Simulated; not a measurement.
This Be₂ZnO₃ structure is the end of a relaxation. The cell was found from a proposed guess, not taken from experiment.

Level of theory: DFT PBE, scalar-relativistic, plane waves, PAW. Cutoff 420 eV, Γ-centred mesh, Gaussian smearing, no spin polarisation.

```
Be Zn O
1.0
     2.86907    0.00000    0.00000
    -1.43453    2.48468    0.00000
     0.00000    0.00000    7.25679
Be Zn O
2 1 3
Direct
  0.33333 0.66667 0.36122
  0.66667 0.33333 0.66077
  0.00000 0.00000 0.01571
  0.33333 0.66667 0.58427
  0.66667 0.33333 0.88119
  0.00000 0.00000 0.28683
```

Formation energies are uncorrected and refer to the elements' standard structures at the same level (O₂ as a molecule).

Q: Find its symmetry and describe it.

A: P3m1 (No. 156), with Be and Zn ordered on zinc blende sites. Conventional cell: a = 2.869 Å, c = 7.257 Å. Around Be on its first site lie 1 O at 1.62 Å and 3 O at 1.74 Å; Be on its second site is surrounded by 1 O at 1.60 Å and 3 O at 1.75 Å; around Zn lie 4 O at 1.92–1.97 Å; O on its first site has 1 Be at 1.62 Å and 3 Be at 1.75 Å; 2 more sites not described.

Q: How far does it lie from the elements in energy?

A: −2.146 eV/atom.

Q: Is it a metal?

A: No, the gap on the 12×12×4 mesh is 2.44 eV.

The last run used a 12×12×4 mesh (in the run's order of axes) for its 6-atom cell and Gaussian smearing of 0.02 eV. Kohn–Sham gaps at this level usually fall short of measured ones. A structure relaxed within its symmetry needn't be a true minimum. Another cell of the same search, in Cmc2_1, lies 125 meV/atom lower, so this cell isn't the stable form at this level.

Time and hardware: 3 of the runs behind this (PBE cell relaxation; inputs of 6 to 12 atoms) took 8.2 to 71 s of wall time each, on one thread of Intel Xeon Platinum 8488C (Sapphire Rapids). Launch command: `dft run input.yaml --threads 1 --pin off --max-ram 2560MiB --backend cpu --events-out ev --progress --plain --runs-dir out`. The hosts were shared, so the times are rough. The program was a development build.
